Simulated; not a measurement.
# Trial structures of Zn₂SiN: starts and ends

Level of theory: DFT PBE, scalar-relativistic, plane waves, PAW. All cells share a 420 eV cutoff and Γ-centred k meshes spaced at most about 0.3 Å⁻¹ (about 0.25 or finer for metals, 2π included). Collinear spin in cells that started with moments and kept them past the coarse steps, no spin elsewhere.

Each guess was relaxed in cell and atoms at zero pressure, within the symmetry of its start. These are static total energies at zero pressure. Coordination counts Si or Zn atoms around N (for each partner element, those within 1.25 times its shortest distance or 1.15 times the sum of covalent radii, where it is the nearest in units of that sum or under 1.3; the shortest distance is added where it exceeds 1.18 times the sum of covalent radii).

| guess | made from | start group | V start (Å³/atom) | end group | V end (Å³/atom) | coordination at the end | gap on mesh (eV) | largest moment (μB) | E over the lowest end (meV/atom) |
| --- | --- | --- | --- | --- | --- | --- | --- | --- | --- |
| 1 | random cell | P-6m2 | 16.2 | P-6m2 | 16.5 | N 5 | 0 | - | 536 |
| 2 | Cd2TeSe type | P-4m2 | 15.8 | P-4m2 | 14.9 | N 4 | 0 | - | 0 |
| 3 | YAgSn2 type | P4/mmm | 12.8 | ? | ? | ? | ? | ? | ? |
| 4 | MgTaN2 type | P4/mmm | 11.1 | P4/mmm | 13.9 | N 6 from 2.4 Å | 0 | - | 504 |
| 5 | GdAgSe2 type | P-3m1 | 12.8 | P-3m1 | 13.4 | N 6 | 0 | - | 44 |
| 6 | random cell | P4/mmm | 14.3 | P4/mmm | 22.0 | N 2 | 0 | - | 240 |
| 7 | random cell | P6/mmm | 15.6 | P6/mmm | 15.8 | N 2 | 0 | 0.9 | 539 |

Guess 3 as it starts:

```cif
data_structure
_symmetry_space_group_name_H-M 'P 1'
_symmetry_Int_Tables_number 1
_cell_length_a 3.7881
_cell_length_b 3.7881
_cell_length_c 3.5809
_cell_angle_alpha 90.000
_cell_angle_beta 90.000
_cell_angle_gamma 90.000
_cell_volume 51.39
loop_
_atom_site_label
_atom_site_type_symbol
_atom_site_fract_x
_atom_site_fract_y
_atom_site_fract_z
_atom_site_occupancy
Zn1 Zn 0.00000 0.50000 0.50000 1
Zn2 Zn 0.50000 0.00000 0.50000 1
Si1 Si 0.50000 0.50000 0.00000 1
N1 N 0.00000 0.00000 0.00000 1
```

Question: Predict the end of this guess and its energy over the lowest end.

Answer: It ends in space group P4/mmm (No. 123), with a = 3.801 Å, c = 3.648 Å, 13.2 Å³/atom and no gap, without spin. It lies 0.59 eV/atom over the lowest end, above guess 7 and so the highest of the set. The shortest distance is 2.63 Å (Zn–N and Zn–Si) in this end and 1.95 Å (Zn–N) in the lowest (guess 2).

```yaml
crystal:
  lattice:
    - [3.80069, 0.00000, 0.00000]
    - [0.00000, 3.80069, 0.00000]
    - [0.00000, 0.00000, 3.64811]
  atoms:
    - { symbol: Zn, position: [0.00000, 0.50000, 0.50000] }
    - { symbol: Zn, position: [0.50000, 0.00000, 0.50000] }
    - { symbol: Si, position: [0.50000, 0.50000, 0.00000] }
    - { symbol: N, position: [0.00000, 0.00000, 0.00000] }
```

The zero of energy is the elements' standard structures at the same level (N₂ as a molecule); no fitted shifts are applied.

Question: Is the lowest end bound against the elements?

Answer: No: its formation energy is +0.41 eV/atom. The separate elements lie lower, so it is unstable against them.

For metals, differences of a few meV/atom aren't resolved. In P-4m2, P-3m1, P4/mmm at 22.0 Å³/atom, P4/mmm at 13.9 Å³/atom, P-6m2 and others an odd number of electrons in the primitive cell allows no gap without spin; a larger cell or a magnetic state could open one. Another magnetic order may lie lower. Cells relaxed within their symmetry can be saddle points. A lower structure may well exist outside this small set. Some types were kept out of the candidates beforehand, so the set may lack a known form.

Timing: 7 of the runs behind this (PBE cell relaxation; inputs of 4 atoms) needed 2.6 to 7 min of wall time each (median 4.3 min), on one thread of Intel Xeon at 2.5 GHz (Skylake/Cascade Lake). Launch command: `dft run input.yaml --threads 1 --pin off --max-ram 2560MiB --backend cpu --events-out ev --progress --plain --runs-dir out`. The hosts were shared, and the program was a development build.
